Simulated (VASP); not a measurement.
# MoSi₂: free-energy difference between two settings

MoSi₂, I4/mmm (no. 139), 6 atoms in the cell. PBE, thermodynamic integration between two settings; PAW potentials Mo, Si (PBE set).

Temperature (K): 750; Time per coupling point (ps): 1; Difference taken: PBE-D3 less PBE.

## Input

01/INCAR.step1:
```
PREC = Normal
ENCUT = 270
EDIFF = 1e-05
LREAL = .FALSE.
ALGO = Fast
NELMIN = 4
NELM = 100
ISYM = 0
ISMEAR = 1
SIGMA = 0.2
LWAVE = .FALSE.
LCHARG = .FALSE.
IBRION = 0
ISIF = 2
TEBEG = 750
POTIM = 3.0
RANDOM_SEED = 870922 0 0
MDALGO = 2
SMASS = 0
VCAIMAGES = 0.211325
NCORE_IN_IMAGE1 = 2
NSW = 333
IVDW = 11
```

01/INCAR.step2:
```
PREC = Normal
ENCUT = 270
EDIFF = 1e-05
LREAL = .FALSE.
ALGO = Fast
NELMIN = 4
NELM = 100
ISYM = 0
ISMEAR = 1
SIGMA = 0.2
LWAVE = .FALSE.
LCHARG = .FALSE.
IBRION = 0
ISIF = 2
TEBEG = 750
POTIM = 3.0
RANDOM_SEED = 870922 0 0
MDALGO = 2
SMASS = 0
VCAIMAGES = 0.788675
NCORE_IN_IMAGE1 = 2
NSW = 333
IVDW = 11
```

02/INCAR.step1:
```
PREC = Normal
ENCUT = 270
EDIFF = 1e-05
LREAL = .FALSE.
ALGO = Fast
NELMIN = 4
NELM = 100
ISYM = 0
ISMEAR = 1
SIGMA = 0.2
LWAVE = .FALSE.
LCHARG = .FALSE.
IBRION = 0
ISIF = 2
TEBEG = 750
POTIM = 3.0
RANDOM_SEED = 870922 0 0
MDALGO = 2
SMASS = 0
VCAIMAGES = 0.211325
NCORE_IN_IMAGE1 = 2
NSW = 333
```

02/INCAR.step2:
```
PREC = Normal
ENCUT = 270
EDIFF = 1e-05
LREAL = .FALSE.
ALGO = Fast
NELMIN = 4
NELM = 100
ISYM = 0
ISMEAR = 1
SIGMA = 0.2
LWAVE = .FALSE.
LCHARG = .FALSE.
IBRION = 0
ISIF = 2
TEBEG = 750
POTIM = 3.0
RANDOM_SEED = 870922 0 0
MDALGO = 2
SMASS = 0
VCAIMAGES = 0.788675
NCORE_IN_IMAGE1 = 2
NSW = 333
```

INCAR.step1:
```
ALGO = Fast
EDIFF = 1E-5
ENCUT = 270
IBRION = 0
ISIF = 2
ISMEAR = 1
ISYM = 0
LCHARG = F
LREAL = F
LWAVE = F
MDALGO = 2
NCORE_IN_IMAGE1 = 2
NELM = 100
NELMIN = 4
NSW = 333
POTIM = 3.0
PREC = Normal
RANDOM_SEED = 870922 0 0
SIGMA = 0.2
SMASS = 0
TEBEG = 750
VCAIMAGES = 0.211325
```

INCAR.step2, as INCAR.step1 but for:
```
- VCAIMAGES = 0.211325
+ VCAIMAGES = 0.788675
```

01/KPOINTS:
```
k-points
0
Gamma
  4 4 2
```

02/KPOINTS:
```
k-points
0
Gamma
  4 4 2
```

KPOINTS:
```
k-points
0
Gamma
  4 4 2
```

01/POSCAR:
```
Si2Mo
1.0
    3.2000000000      0.0000000000      0.0000000000
    0.0000000000      3.2000000000      0.0000000000
    0.0000000000      0.0000000000      7.8610000000
Mo Si
2 4
Direct
    0.0000000000      0.0000000000      0.0000000000
    0.5000000000      0.5000000000      0.5000000000
    0.5000000000      0.5000000000      0.1670000000
    0.0000000000      0.0000000000      0.3330000000
    0.0000000000      0.0000000000      0.6670000000
    0.5000000000      0.5000000000      0.8330000000
```

02/POSCAR:
```
Si2Mo
1.0
    3.2000000000      0.0000000000      0.0000000000
    0.0000000000      3.2000000000      0.0000000000
    0.0000000000      0.0000000000      7.8610000000
Mo Si
2 4
Direct
    0.0000000000      0.0000000000      0.0000000000
    0.5000000000      0.5000000000      0.5000000000
    0.5000000000      0.5000000000      0.1670000000
    0.0000000000      0.0000000000      0.3330000000
    0.0000000000      0.0000000000      0.6670000000
    0.5000000000      0.5000000000      0.8330000000
```

Commands (each step's output is kept before the next begins):
```
cat potpaw_PBE.64/Mo/POTCAR potpaw_PBE.64/Si/POTCAR > POTCAR
cp 01/INCAR.step1 01/INCAR
cp 02/INCAR.step1 02/INCAR
cp INCAR.step1 INCAR
mpirun -np 4 vasp_std > vasp.out
cp 01/INCAR.step2 01/INCAR
cp 02/INCAR.step2 02/INCAR
cp INCAR.step2 INCAR
mpirun -np 4 vasp_std > vasp.out
```

## Result

- Free-energy difference (meV/atom): -358.2
- Standard error (meV/atom): 0.1
- Energy difference of the perfect cell (meV/atom): -359.2
- Thermal part (meV/atom): 0.9

Integrand over the coupling parameter:

| Lambda | Weight | Integrand (meV/atom) | Standard error |
|---|---|---|---|
| 0.2113 | 0.5000 | -358.24 | 0.10 |
| 0.7887 | 0.5000 | -358.24 | 0.10 |

Limits: the two settings differ by a nearly constant energy here, so this case hardly tests the sampling.

VASP 6.6.1 took 723 s on 4 cores (Intel Xeon Platinum 8259CL @ 2.50GHz (Skylake/Cascade Lake)), a shared host.
